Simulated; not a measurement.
## rocksalt-structured LaAs

**The experiment.** The Crystallography Open Database holds a cell as deposited of cubic LaAs (space group Fm-3m), temperature not stated (1993): a = 6.151 Å, 29.09 Å³/atom.

Computed with an electronic-structure code (plane waves, PAW, 420 eV cutoff): PBE, scalar-relativistic, no spin polarisation, Γ-centred 10×10×10 mesh, 0.05 eV Gaussian smearing; PAW files: the program's generated set soft_2.

```yaml
crystal:
  lattice:
    - [0.00000, 3.09753, 3.09753]
    - [3.09753, 0.00000, 3.09753]
    - [3.09753, 3.09753, 0.00000]
  atoms:
    - { symbol: La, position: [0.50000, 0.50000, 0.50000] }
    - { symbol: As, position: [0.00000, 0.00000, 0.00000] }
```

The start was a prototype's sites filled with these elements; the Crystallography Open Database holds the compound in this structure.

The geometry was relaxed with PBE and stays fixed; the gap of the first row includes a band path, the others are on their meshes. A negative pressure means that the level wants a smaller cell.

```
                       level            k-mesh  gap (eV)  P (GPa)  f electrons (Löwdin)  rough cost (core-min)
                         PBE          10×10×10     metal      0.0                  0.19                      –
                         LDA          10×10×10     metal     -4.2                  0.19                   0.04
                      r²SCAN  10×10×10, 500 eV      0.07      0.2                  0.18                    0.1
PBE with spin–orbit coupling          10×10×10     metal     -0.1                  0.19                    0.3
```

What do the gap and the pressure become under PBEsol (10×10×10)?

Gap zero (metallic), pressure -2.7 GPa; cost roughly 2.5 core-seconds.

**Reading the ladder.**

To first order a pressure P at this geometry moves the equilibrium volume by ΔV/V ≈ P/B0, with B0 = 65 GPa from PBE's equation of state: r²SCAN 0.22/64.9 = +0.3 %, about 29.8 Å³/atom; PBEsol −2.69/64.9 = −4.2 %, about 28.5 Å³/atom; LDA −4.23/64.9 = −6.5 %, about 27.8 Å³/atom (from 29.72). These are estimates, not relaxations, and those over 6 % overshoot where the cell shrinks, since it stiffens.

The database's cell has 29.09 Å³/atom; among these estimates PBEsol comes closest, with PBE about as close.

The pressures rise from LDA over PBEsol to PBE. The gradient terms favour an uneven density and so weaken the binding; PBEsol's are smaller than PBE's, and LDA has none.

**Against experiment.** PBE gives 6.195 Å and 29.72 Å³/atom, +2.2 % in volume (+0.7 % in length) from the database's cell. PBE usually overestimates volumes by a few per cent.

Gaps under 0.15 eV aren't resolved from a metal at this smearing.

A gap on the mesh alone may close between its points.

Pressures are a third of the stress tensor's trace; costs are rough, on shared cores (Intel(R) Xeon(R) Platinum 8488C (Sapphire Rapids)).
